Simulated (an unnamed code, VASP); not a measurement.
**CsH: VASP beside the unnamed code**

POSCAR

```
CsH
1.0
    3.8130899022      0.0072448708      0.0000000000
    0.0072448708      3.8130899022      0.0000000000
    0.0000000000      0.0000000000      3.8130899022
Cs H
1 1
Direct
    0.0000000000      0.0000000000      0.0000000000
    0.5000000000      0.5000000000      0.5000000000
```

Contents of INCAR.step1:

```
PREC = Accurate
ENCUT = 520
EDIFF = 1E-5
ISMEAR = 0
SIGMA = 0.01
LREAL = False
LASPH = True
NELM = 100
ALGO = Normal
ISIF = 2
LWAVE = True
NBANDS = 12
GGA = PE
```

The input INCAR.step2:

```
PREC = Accurate
ENCUT = 520
EDIFF = 1E-6
ISMEAR = 0
SIGMA = 0.01
LREAL = False
LASPH = True
NELM = 100
ALGO = Normal
ISIF = 2
LWAVE = False
LCHARG = True
GGA = PE
LHFCALC = True
HFSCREEN = 0.2079
PRECFOCK = Normal
LELF = True
LVHAR = True
NBANDS = 12
ISTART = 1
```

KPOINTS

```
regular mesh
0
Gamma
  4 4 4
```

Input for the unnamed code:

```yaml
crystal:
  lattice:
    - [3.8130899022, 0.0072448708, 0.0]
    - [0.0072448708, 3.8130899022, 0.0]
    - [0.0, 0.0, 3.8130899022]
  atoms:
    - { symbol: Cs, position: [0.0, 0.0, 0.0] }
    - { symbol: H, position: [0.5, 0.5, 0.5] }
kpoints:
  mp_grid: { grid: [4, 4, 4] }
  band_path:
    path: [[0.0, 0.0, 0.0], [0.0, 0.5, 0.0], [0.5, 0.5, 0.0], [0.5, 0.5, 0.5]]
    npoints: 1
hamiltonian:
  xc: hse06
scf:
  occupations: { method: fixed }
  n_extra_bands: 4
output:
  forces: true
  stress: true
  eigenvalues: true
  write_density: true
  write_potential: true
  elf: true
  volumetric_format: npy
```

Change from the starting cell: shear_xy strain +0.4%.

Alike in both runs: task single point; functional HSE06; k mesh 4 × 4 × 4; no spin polarisation.

```csv
,VASP,unnamed code
version,VASP 6.6.1,unnamed code
potentials or method,"VASP PAW PBE potentials, release 64 (Cs_sv, H)","plane waves, PAW"
plane-wave cutoff (eV),520,420
occupations,"gaussian, width 0.01 eV",fixed
valence electrons in the cell,10,10
```

The unnamed code gave:

* gap on the k mesh at the Fermi level (eV): 3.62
* pressure (GPa): 0.2

Problem. Which values does VASP return?

Solution. gap on the k mesh at the Fermi level (eV): 3.58; pressure (GPa): 0.2.

The unnamed code warned: «stress_exchange_threshold_loose».

Caveats: the PAW data sets were made with another functional, which shifts forces and pressure a little (VASP); spin-orbit coupling is left out, which moves the levels of the heavy elements. A k mesh can miss the band edges.

How long it took:

- unnamed code: 39 s of wall time on 4 threads (processor not recorded), started by `dft run input.yaml --threads 4 --pin off --max-ram 3686MiB --backend cpu --events-out ev --progress --plain --runs-dir out`.

Each time is that of a single run on a host shared with other jobs, which can slow it. A run may also have computed things that aren't shown. The unnamed code was a development build.
